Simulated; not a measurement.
SrTe built on the h-MgO prototype, relaxed with r2SCAN, was run in a PAW code under altered settings. All numbers are computed, without spin polarisation but where a row says otherwise.

```xyz
4
Lattice="5.6769 0.0000 0.0000 -2.8385 4.9164 0.0000 0.0000 0.0000 6.6421" Properties=species:S:1:pos:R:3 pbc="T T T"
Sr    0.0000    3.2776    1.6605
Sr    2.8385    1.6388    4.9816
Te    2.8385    1.6388    1.6605
Te    0.0000    3.2776    4.9816
```

The base run's other keys:
```yaml
kpoints:
  mp_grid: { grid: [3, 3, 2] }
hamiltonian:
  xc: hse06
scf:
  occupations: { method: fixed }
  n_extra_bands: 5
```

It takes 15 iterations with 3623 plane waves at 420 eV and 6 k points, and leaves a mean stress of +0.04 GPa. The gap over this mesh is 2.914 eV. It ran on 4 threads of Arm Neoverse V2 (shared host).

Outcomes, with energy and stress as changes against the base:
```csv
setting,outcome,ΔF (meV/atom),Δ mean stress (GPa),gap on the mesh (eV),iterations,wall time
"PBE hybrid, exx coeff 0.4, omega 0.5 1/Å",converged,–,0.0,2.684,15,13 s
"PBE hybrid, exx coeff 0.15, omega 0.2078 1/Å",converged,–,+0.1,2.602,13,12 s
scf.mixing.preconditioner: none,converged,0.0,0.0,2.914,15,12 s
```
A dash marks a value that wasn't obtained or can't be compared. Stress is positive in compression. The base took 12 s. The base's mesh is coarse for a hybrid, so its own values aren't converged.

- PBE hybrid, exx coeff 0.4, omega 0.5 1/Å. That is 40 % exact exchange, screened with ω = 0.5 1/Å, against HSE06's 25 % screened at 0.208 1/Å. The mean stress moves by 0.0 GPa and the gap on the mesh by -0.230 eV (to 2.684). Totals of different functionals aren't comparable.
- PBE hybrid, exx coeff 0.15, omega 0.2078 1/Å. That is 15 % exact exchange, screened with ω = 0.2078 1/Å, against HSE06's 25 % screened at 0.208 1/Å. The mean stress moves by +0.1 GPa and the gap on the mesh by -0.312 eV (to 2.602). Totals of different functionals aren't comparable.

Within 1 meV an atom, 0.1 GPa and 0.005 eV of the base stay: scf.mixing.preconditioner: none.

Spin-orbit coupling is left out, which matters wherever the heavy atoms make up the band edges.

The stress of a hybrid is loosely converged in these runs.

The meshes of the hybrids are coarse, so their gaps aren't converged to the digits shown.
